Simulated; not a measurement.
A K₂GeSe₃ cell: a random packing of atoms, relaxed.

```yaml
crystal:
  lattice:
    - [8.09133, 0.07798, 1.30740]
    - [-0.00190, 6.44205, 0.15576]
    - [1.38637, 0.21663, 7.19448]
  atoms:
    - { symbol: K, position: [0.30849, 0.48860, 0.71455] }
    - { symbol: K, position: [0.80055, 0.60983, 0.13833] }
    - { symbol: K, position: [0.68569, 0.90121, 0.75054] }
    - { symbol: K, position: [0.42473, 0.18985, 0.17805] }
    - { symbol: Ge, position: [0.08685, 0.78035, 0.37893] }
    - { symbol: Ge, position: [0.93165, 0.35080, 0.45841] }
    - { symbol: Se, position: [0.38937, 0.67850, 0.25414] }
    - { symbol: Se, position: [0.69951, 0.40684, 0.76763] }
    - { symbol: Se, position: [0.75064, 0.11480, 0.32886] }
    - { symbol: Se, position: [0.93462, 0.10610, 0.97507] }
    - { symbol: Se, position: [0.17527, 0.89511, 0.02440] }
    - { symbol: Se, position: [0.12090, 0.10581, 0.57637] }
```

Level of theory: DFT PBEsol, scalar-relativistic, plane waves, PAW.

Cutoff 420 eV; k points 4×4×4 on the computed 12-atom cell (Γ-centred); Gaussian smearing, width 0.10 eV; no spin polarisation.

Question: Describe its local order.

Answer: Counting as bonded all pairs within 1.2 times the summed covalent radii, but none from a metal cation to another cation:

```json
{"atom → neighbour": "Ge → Se", "mean count": "3.00", "mean length (Å)": "2.53", "spread (Å)": "0.08"}
{"atom → neighbour": "K → Se", "mean count": "6.00", "mean length (Å)": "3.39", "spread (Å)": "0.18"}
{"atom → neighbour": "Se → Ge", "mean count": "1.00", "mean length (Å)": "2.53", "spread (Å)": "0.08"}
{"atom → neighbour": "Se → K", "mean count": "4.00", "mean length (Å)": "3.39", "spread (Å)": "0.18"}
{"atom → neighbour": "Se → Se", "mean count": "1.00", "mean length (Å)": "2.60", "spread (Å)": "0.14"}
```

Angles between all pairs of such bonds at an atom (mean ± spread): 97 ± 10° at Ge, 102 ± 33° at K, 102 ± 30° at Se.

Question: Does it have a gap?

Answer: It has a gap on the mesh of 1.14 eV. Levels at Γ next to the Fermi level (eV from it): -2.06, -1.93, -1.76, -1.52, -1.45, -0.57, 0.78, 1.06, 1.44, 1.57, 2.01, 2.40. It lies 0.68 eV/atom below the elements' standard states (static lattices, no corrections for gases).

The final mesh leaves forces up to 0.14 eV/Å and stresses up to 0.4 GPa: the relaxation ran on a coarser mesh, so the cell's shape, its bonds and its energy belong partly to that mesh.

The relaxation stopped before its thresholds.

Cost: 2 runs of about 31 core-minutes in all (earlier runs that led there not counted), on Arm Neoverse N1 (shared hosts).